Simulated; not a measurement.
Method: DFT PBE, scalar-relativistic, plane waves, PAW, and for the lanthanide a 4f-in-core norm-conserving potential. All cells share a 690 eV cutoff and Γ-centred k meshes spaced at most about 0.3 Å⁻¹ (about 0.25 or finer for metals, 2π included). No spin polarisation.

These are static total energies at zero pressure.

Question: Which of these relaxed structures of TbO is the lowest in energy?
A.

Space group Pm-3m (No. 221). a = 2.977 Å, b = 2.977 Å, c = 2.977 Å, α = 90.00°, β = 90.00°, γ = 90.00°
| atom | site | symmetry | x | y | z |
| --- | --- | --- | --- | --- | --- |
| Tb | 1b | m-3m | 0.5000 | 0.5000 | 0.5000 |
| O | 1a | m-3m | 0.0000 | 0.0000 | 0.0000 |

B.

Space group P-6m2 (No. 187). a = 3.286 Å, b = 3.286 Å, c = 3.124 Å, α = 90.00°, β = 90.00°, γ = 120.00°
```csv
atom,site,symmetry,x,y,z
Tb,1e,-6m2,0.6667,0.3333,0.0000
O,1b,-6m2,0.0000,0.0000,0.5000
```

C.

Space group Cmcm (No. 63). a = 3.271 Å, b = 13.295 Å, c = 3.258 Å, α = 90.00°, β = 90.00°, γ = 90.00°
```json
{"atom": "Tb", "site": "4c", "symmetry": "m2m", "x": "0.5000", "y": "0.3574", "z": "0.7500"}
{"atom": "O", "site": "4c", "symmetry": "m2m", "x": "0.5000", "y": "0.1810", "z": "0.7500"}
```

Answer: C. The next of these, B, lies 234 meV/atom higher. Forms: C Cmcm; B tungsten carbide type, P-6m2; A caesium chloride type, Pm-3m. Counting O atoms around Tb (those within 1.25 times the shortest such distance or 1.15 times the sum of covalent radii, 1.27 where that leaves under three): C has Tb 5; B has Tb 6; A has Tb 8. All come from invented guesses. The lowest form computed isn't among them: it has the rock salt type, space group Fm-3m (No. 225), 14.2 Å³/atom and lies 29 meV/atom below the best shown.

In P-6m2, Pm-3m an odd number of valence electrons (the lanthanide is held trivalent, its 4f shell in the core) allows no gap without spin; another valence of the lanthanide, a larger cell or a magnetic state could open one. Cells relaxed within their symmetry can be saddle points. Some structure types and database cells were kept out of the candidates from the start, so a known form may be missing.

The lanthanide is trivalent by construction, without f bands, f moments or other valences.
